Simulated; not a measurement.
Method: DFT PBE, scalar-relativistic, plane waves, PAW. Cutoff 420 eV, Γ-centred meshes of about 0.25 Å⁻¹ or finer for metals and 0.3 Å⁻¹ for insulators (2π included), Gaussian smearing. No spin polarisation.

Relaxed structures of Ga2Ge2Se3, with energies over the first row. Coordination counts Ge or Se atoms around Ga (for each partner element, those within 1.25 times its shortest distance or 1.15 times the sum of covalent radii, where it is the nearest in units of that sum or under 1.3; a plus sign parts groups by distance over the sum of covalent radii; a slash parts the counts of unlike sites).

```csv
#,form,sites,V (Å³/atom),coordination,ΔE (meV/atom)
1,P3m1,"Ga 1b, 1a; Ge 1a, 1b; Se 1c, 1b, 1c",26.0,Ga 4/6,0
2,R-3m,"Ga 6c; Ge 6c; Se 3a, 6c",23.6,Ga 3+3,23
3,C2/m,"Ga 4i; Ge 4i; Se 4i, 2c",23.8,Ga 7,24
```

A further structure, relaxed alike:

```
CELL_PARAMETERS angstrom
-4.37003 4.37003 4.37003
4.37003 -4.37003 4.37003
4.37003 4.37003 -4.37003
ATOMIC_POSITIONS crystal
Ga 0.37777 0.37777 0.37777
Ga 0.50000 0.00000 0.12223
Ga 0.12223 0.50000 0.00000
Ga 0.00000 0.12223 0.50000
Ge 0.00000 0.57700 0.50000
Ge 0.92300 0.92300 0.92300
Ge 0.50000 0.00000 0.57700
Ge 0.57700 0.50000 0.00000
Se 0.39020 0.64020 0.75000
Se 0.85980 0.25000 0.10980
Se 0.25000 0.10980 0.85980
Se 0.10980 0.85980 0.25000
Se 0.64020 0.75000 0.39020
Se 0.75000 0.39020 0.64020
```

Question: Where does it fall in the ranking, and at what energy?

Answer: It is the highest, 133 meV/atom above row 1, with space group I2_13 (No. 199) and 23.8 Å³/atom. Counting Ge or Se atoms around Ga, this cell has Ga 3+3 and row 1 has Ga 4/6. Row 1 holds Ge–Ge nets (shortest 2.39 Å); in this cell the shortest Ge–Ge distance is 3.76 Å. Around Ga lie 3 Se at 2.80 Å and 3 Se at 3.36 Å; around Ge lie 3 Se at 2.69 Å; around Se lie 2 Ge at 2.69 Å and 2 Ga at 2.80 Å.

For metals, differences of a few meV/atom aren't resolved. No dispersion correction is applied, so the spacing and binding between layers, chains or molecules are poorly described (P3m1), and this can change margins and order among such cells. With atoms moved at random, row 1 came back. Row 2, row 3 and the further cell had no clear such test and can be saddle points.

Wall-clock times, where recorded: PBE cell relaxation (4 runs, 7 to 14 atoms), 2.3 to 15 min each on one thread; PBE phonon run, 57 min on 3 threads. They ran on Intel Xeon at 2.7 GHz. Launch command of the longest: `dft run input.yaml --threads 3 --pin off --max-ram 7680MiB --backend cpu --events-out ev --progress --plain --runs-dir out`. Each time covers all that its run computed. The hosts were shared, so the times are rough. The program was a development build.
